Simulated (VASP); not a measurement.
# HfS2 in VASP: single point with revPBE+D3(BJ)

Aim: the single point of HfS2 with revPBE+D3(BJ).

Everything below comes from runs of VASP 6.6.1. Logs are shortened: lines on timing, memory, paths and dates and some standing lists are left out, and cuts for length are marked.

## 1. The structure

The cell holds a slab with vacuum, 3 atoms: a = 3.587 Å, b = 3.587 Å, c = 22.480 Å, α = 90.00°, β = 90.00°, γ = 120.00°.

The cell was built by a generator and needn't be a form met in nature.

## 2. Single point, revPBE+D3(BJ)

File INCAR:

```
SYSTEM = HfS2
PREC = Accurate
ENCUT = 520
EDIFF = 1E-6
ISMEAR = 0
SIGMA = 0.04
LREAL = .FALSE.
LASPH = .TRUE.
NELM = 100
ALGO = Fast
ISIF = 2
LWAVE = .FALSE.
LCHARG = .FALSE.
LDIPOL = .TRUE.
IDIPOL = 3
DIPOL = 0.5 0.5 0.406
GGA = RE
IVDW = 12
NBANDS = 18
```

File KPOINTS:

```
regular mesh
0
G
  12 12 1
  0 0 0
```

File POSCAR:

```
HfS2
1.0
    3.5870035604      0.0000000000      0.0000000000
   -1.7935017802      3.1064362068      0.0000000000
    0.0000000000      0.0000000000     22.4800000000
S Hf
2 1
Direct
    0.3333333333      0.6666666667      0.3404691919
    0.6666666667      0.3333333333      0.4715843256
    0.0000000000      0.0000000000      0.4058942500
```

Potentials or basis: VASP PAW PBE potentials, release 64 (S, Hf_pv).

The run is started by

```console
> cat potpaw_PBE.64/S/POTCAR potpaw_PBE.64/Hf_pv/POTCAR > POTCAR
> mpirun -np 1 vasp_std > vasp.out
```

OUTCAR:

```text
SYSTEM = HfS2
   PREC = Accurate
   ENCUT = 520
   EDIFF = 1E-6
   ISMEAR = 0
   LREAL = .FALSE.
   LASPH = .TRUE.
   NELM = 100
   ISIF = 2
   GGA = RE
   IVDW = 12
 IVDW          = 12

 ion  position               nearest neighbor table
   1  0.333  0.667  0.340-   3 2.54   3 2.54   3 2.54
   2  0.667  0.333  0.472-   3 2.54   3 2.54   3 2.54
   3  0.000  0.000  0.406-   1 2.54   1 2.54   1 2.54   2 2.54   2 2.54   2 2.54

  LATTYP: Found a hexagonal cell.
 ALAT       =     3.5870035604
 C/A-ratio  =     6.2670693300

  Lattice vectors:

 A1 = (   3.5870035604,   0.0000000000,   0.0000000000)
 A2 = (  -1.7935017802,   3.1064362068,   0.0000000000)
 A3 = (   0.0000000000,   0.0000000000,  22.4800000000)

Analysis of symmetry for initial positions (statically):
=====================================================================
 Subroutine PRICEL returns:
 Original cell was already a primitive cell.

 Routine SETGRP: Setting up the symmetry group for a
 hexagonal supercell.

 Subroutine GETGRP returns: Found  6 space group operations
 (whereof  6 operations were pure point group operations)
 out of a pool of 24 trial point group operations.

The static configuration has the point symmetry C_3v.

Analysis of symmetry for dynamics (positions and initial velocities):
=====================================================================
 Subroutine PRICEL returns:
 Original cell was already a primitive cell.

 Routine SETGRP: Setting up the symmetry group for a
 hexagonal supercell.

 Subroutine GETGRP returns: Found  6 space group operations
 (whereof  6 operations were pure point group operations)
 out of a pool of 24 trial point group operations.

The dynamic configuration has the point symmetry C_3v.

 Subroutine INISYM returns: Found  6 space group operations
 (whereof  6 operations are pure point group operations),
 and found     1 'primitive' translations

----------------------------------------------------------------------------------------

                                     Primitive cell

  volume of cell :     250.4901

  direct lattice vectors                    reciprocal lattice vectors
     3.587003560  0.000000000  0.000000000     0.278784223  0.160956146  0.000000000
    -1.793501780  3.106436207  0.000000000     0.000000000  0.321912292  0.000000000
[... 88 lines left out ...]
   ISYM   =      2    0-nonsym 1-usesym 2-fastsym
   POTIM  = 0.5000    time-step for ionic-motion
   TEBEG  =    0.0;   TEEND  =   0.0 temperature during run
   PSTRESS=    0.0 pullay stress
   NELECT =      22.0000    total number of electrons
   NUPDOWN=      -1.0000    fix difference up-down
   EMIN   =  10.00;   EMAX   =-10.00  energy-range for DOS
   EFERMI =   0.00;   METHOD = LEGACY
   ISMEAR =     0;   SIGMA  =   0.04  broadening in eV -4-tet -1-fermi 0-gaus
   EFERMI_NEDOS =   21; number of points for ismear=-14 and -15
   IALGO  =     68    algorithm
   IMIX   =      4    mixing-type and parameters
     AMIX     =   0.40;   BMIX     =  1.00
     AMIX_MAG =   1.60;   BMIX_MAG =  1.00
  volume/ion in A,a.u.               =      83.50       563.46
  Fermi-wavevector in a.u.,A,eV,Ry     =   0.727700  1.375153  7.204923  0.529547
  Thomas-Fermi vector in A             =   1.818989
   LORBIT       =      0    0 simple, 1 ext, 2 COOP (PROOUT), +10 PAW based schemes
   GGA     = RE    functional components
   LHFCALC =     F    Hartree Fock is set to
   AEXX    =    0.0000 exact exchange contribution
   IVDW    =    12    specifies the selected vdW correction
   LEPSILON=     F    determine dielectric tensor
   LRPA    =     F    only Hartree local field effects (RPA)
 non-spin polarized calculation
 RMM-DIIS sequential band-by-band and
 Gauss-broadening in eV      SIGMA  =   0.04
  energy-cutoff  :      520.00
  volume of cell :      250.49
 maximum number of plane-waves:      6815
 NGX is ok and might be reduce to    28
   NGX = 13   NGY = 13   NGZ = 83

 dipolmoment           0.000000      0.000000     -0.000000 electrons x Angstroem

 number of electron      22.0000001 magnetization

 dipolmoment           0.000000      0.000000      0.001226 electrons x Angstroem

 Free energy of the ion-electron system (eV)
  ---------------------------------------------------
  ext. energy  EPLUGINS =         0.00000000
  ---------------------------------------------------
  free energy    TOTEN  =       -22.07439724 eV

  energy without entropy =      -22.07439724  energy(sigma->0) =      -22.07439724

 E-fermi :  -3.4093     XC(G=0):  -2.9957

 val. band max:       -3.6703002120   @ k =   0.0000   0.0000   0.0000
 cond. band min:      -2.5226048204   @ k =   0.5000   0.0000   0.0000
 fundamental gap:      1.1476953916
 Fermi energy:        -3.4093445375

 k-point     1 :       0.0000    0.0000    0.0000
  band No.  band energies     occupation
      1     -34.3506      2.00000
      2     -34.2352      2.00000
      3     -34.2352      2.00000
      4     -16.5971      2.00000
      5     -15.2286      2.00000
      6      -7.8982      2.00000
[... 376 lines left out ...]
      5     -15.0893      2.00000
      6      -7.4426      2.00000
[... 10 lines left out ...]
     17       4.2697      0.00000
     18       5.5783      0.00000

------------------------ aborting loop because EDIFF is reached ----------------------------------------

 vacuum level on the upper side and lower side of the slab       (xc-potential included)        -0.162        -0.180

 Edisp (eV)   -1.36593

 E8    (eV) :    -0.9778

  FORCE on cell =-STRESS in cart. coord.  units (eV):
  Direction    XX          YY          ZZ          XY          YZ          ZX
  --------------------------------------------------------------------------------------
  -------------------------------------------------------------------------------------
  Total       0.15964     0.15964    -0.23423    -0.00000    -0.00000     0.00000
  in kB       1.02107     1.02107    -1.49815    -0.00000    -0.00000     0.00000
  external pressure =        0.18 kB  Pullay stress =        0.00 kB

 VOLUME and BASIS-vectors are now :
 -----------------------------------------------------------------------------
  energy-cutoff  :      520.00
  volume of cell :      250.49
      direct lattice vectors                 reciprocal lattice vectors
     3.587003560  0.000000000  0.000000000     0.278784223  0.160956146  0.000000000
    -1.793501780  3.106436207  0.000000000     0.000000000  0.321912292  0.000000000
     0.000000000  0.000000000 22.480000000     0.000000000  0.000000000  0.044483986

 POSITION                                       TOTAL-FORCE (eV/Angst)
 -----------------------------------------------------------------------------------
     -0.00000      2.07096      7.65375         0.000000     -0.000000      0.043977
      1.79350      1.03548     10.60122        -0.000000      0.000000     -0.099759
      0.00000      0.00000      9.12450         0.000000      0.000000      0.055783
 -----------------------------------------------------------------------------------
    total drift:                                0.000000     -0.000000      0.000059

  FREE ENERGIE OF THE ION-ELECTRON SYSTEM (eV)
  ---------------------------------------------------
  free  energy   TOTEN  =       -23.4403226605 eV

  energy  without entropy=      -23.4403226605  energy(sigma->0) =      -23.44032266

 vacuum level on the upper side and lower side of the slab         2.378         2.359
```

Run time: 1.7 min. Hardware: 1 thread of Intel Xeon Platinum 8559C (Emerald Rapids), shared host; peak memory 0.4 GiB.

Results:

* Free energy: -23.4403 eV
* Largest force: 0.100 eV/Å
* Band gap on the k mesh: 1.15 eV, indirect (least direct gap 2.11 eV)
* Dispersion energy per atom: -0.455 eV

Forces on the atoms (eV/Å):
```
S    0.000  0.000  0.044
S    0.000  0.000 -0.100
Hf   0.000  0.000  0.056
```

Caveat: the PAW data sets were made with another functional, which shifts forces and pressure a little; spin-orbit coupling is left out, which moves the levels of the heavy elements.
